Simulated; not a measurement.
Geometry optimisation: input, command and trajectory.

```yaml
crystal:
  lattice:
    - [2.9454797902, -2.1524006939, 0.0]
    - [2.9454797902, 2.1524006939, 0.0]
    - [-1.0691317489, 0.0, 6.3615747663]
  atoms:
    - { symbol: Te, position: [0.0, 0.5, 0.0] }
    - { symbol: Te, position: [0.5, 0.0, 0.5] }
    - { symbol: O, position: [0.5816, 0.4184, 0.25] }
    - { symbol: O, position: [0.4184, 0.5816, 0.75] }
basis:
  ecutwfc: 420
kpoints:
  mp_grid: { grid: [6, 6, 4] }
hamiltonian:
  xc: pbe
scf:
  occupations: { method: gaussian, width: 0.1 }
  lower_state_search: "off"
output:
  forces: true
  stress: true
  eigenvalues: true
relax:
  adjacent_minimum: "off"
  f_tol: 0.04
  max_steps: 70
  cell: { stress_tol: 0.4 }
```

```bash
dft run input.yaml --threads 1 --pin off --max-ram 2560MiB --backend cpu --events-out ev --progress --plain --runs-dir out
```

These are results of DFT PBE, scalar-relativistic, plane waves, PAW, not measurements.

Of 6 frames 6 are shown, positions in Å and forces in eV/Å; the SCF threshold varies from step to step. Steps run on the plane waves of an earlier cell, with a Pulay correction in the pressure. The basis is chosen afresh for the last frame, the zero of the energies, and at times for earlier ones too; energy and pressure step there, also at an unchanged geometry.

```xyz
4
Lattice="2.9455 -2.1524 0.0000 2.9455 2.1524 0.0000 -1.0691 0.0000 6.3616" Properties=species:S:1:pos:R:3:forces:R:3 pbc="T T T" step=1 free_energy_over_end_meV_per_atom=226.03 pressure_GPa=-9.68
Te    1.4727    1.0762    0.0000    0.0000    0.0000    0.0000
Te    0.9382   -1.0762    3.1808    0.0000    0.0000    0.0000
O     2.6782   -0.3513    1.5904    0.0000    0.9828    0.0000
O     2.1436    0.3513    4.7712    0.0000   -0.9828    0.0000
4
Lattice="2.8507 -2.1221 0.0362 2.8507 2.1221 0.0362 -0.9566 0.0000 6.0963" Properties=species:S:1:pos:R:3:forces:R:3 pbc="T T T" step=2 free_energy_over_end_meV_per_atom=91.25 pressure_GPa=-2.38
Te    1.4253    1.0610    0.0181    0.0000    0.0000    0.0000
Te    0.9470   -1.0610    3.0662    0.0000    0.0000    0.0000
O     2.6115   -0.2269    1.5602    0.0000    0.4772    0.0000
O     2.1332    0.2269    4.6084    0.0000   -0.4772    0.0000
4
Lattice="2.8840 -2.1557 0.1113 2.8840 2.1557 0.1113 -0.8064 0.0000 5.8234" Properties=species:S:1:pos:R:3:forces:R:3 pbc="T T T" step=3 free_energy_over_end_meV_per_atom=35.11 pressure_GPa=0.04
Te    1.4420    1.0779    0.0557    0.0000    0.0000    0.0000
Te    1.0388   -1.0779    2.9673    0.0000    0.0000    0.0000
O     2.6824   -0.0967    1.5671    0.0000    0.0238    0.0000
O     2.2792    0.0967    4.4788    0.0000   -0.0238    0.0000
4
Lattice="2.9805 -2.1677 0.2023 2.9805 2.1677 0.2023 -0.6449 0.0000 5.5556" Properties=species:S:1:pos:R:3:forces:R:3 pbc="T T T" step=4 free_energy_over_end_meV_per_atom=5.30 pressure_GPa=-0.18
Te    1.4903    1.0838    0.1012    0.0000    0.0000    0.0000
Te    1.1678   -1.0838    2.8789    0.0000    0.0000    0.0000
O     2.8193   -0.0202    1.5912    0.0000   -0.0937    0.0000
O     2.4969    0.0202    4.3690    0.0000    0.0937    0.0000
4
Lattice="2.9992 -2.1401 0.2678 2.9992 2.1401 0.2678 -0.5103 0.0000 5.5424" Properties=species:S:1:pos:R:3:forces:R:3 pbc="T T T" step=5 free_energy_over_end_meV_per_atom=0.22 pressure_GPa=-0.10
Te    1.4996    1.0700    0.1339    0.0000    0.0000    0.0000
Te    1.2445   -1.0700    2.9051    0.0000    0.0000    0.0000
O     2.8716   -0.0023    1.6534    0.0000    0.0014    0.0000
O     2.6165    0.0023    4.4246    0.0000   -0.0014    0.0000
4
Lattice="2.9992 -2.1401 0.2678 2.9992 2.1401 0.2678 -0.5103 0.0000 5.5424" Properties=species:S:1:pos:R:3:forces:R:3 pbc="T T T" step=6 free_energy_over_end_meV_per_atom=0.00 pressure_GPa=-0.11
Te    1.4996    1.0700    0.1339    0.0000    0.0000    0.0000
Te    1.2445   -1.0700    2.9051    0.0000    0.0000    0.0000
O     2.8716   -0.0023    1.6534    0.0000    0.0001    0.0000
O     2.6165    0.0023    4.4246    0.0000   -0.0001    0.0000
```

The start puts this composition into another compound's structure type, which needn't suit it. At the end the space group is Cccm (tolerance 0.05 Å).

The run took 39 s on 1 thread of Arm Neoverse V1, with other jobs on the host, peak memory 0.38 GiB.

The k mesh is coarse.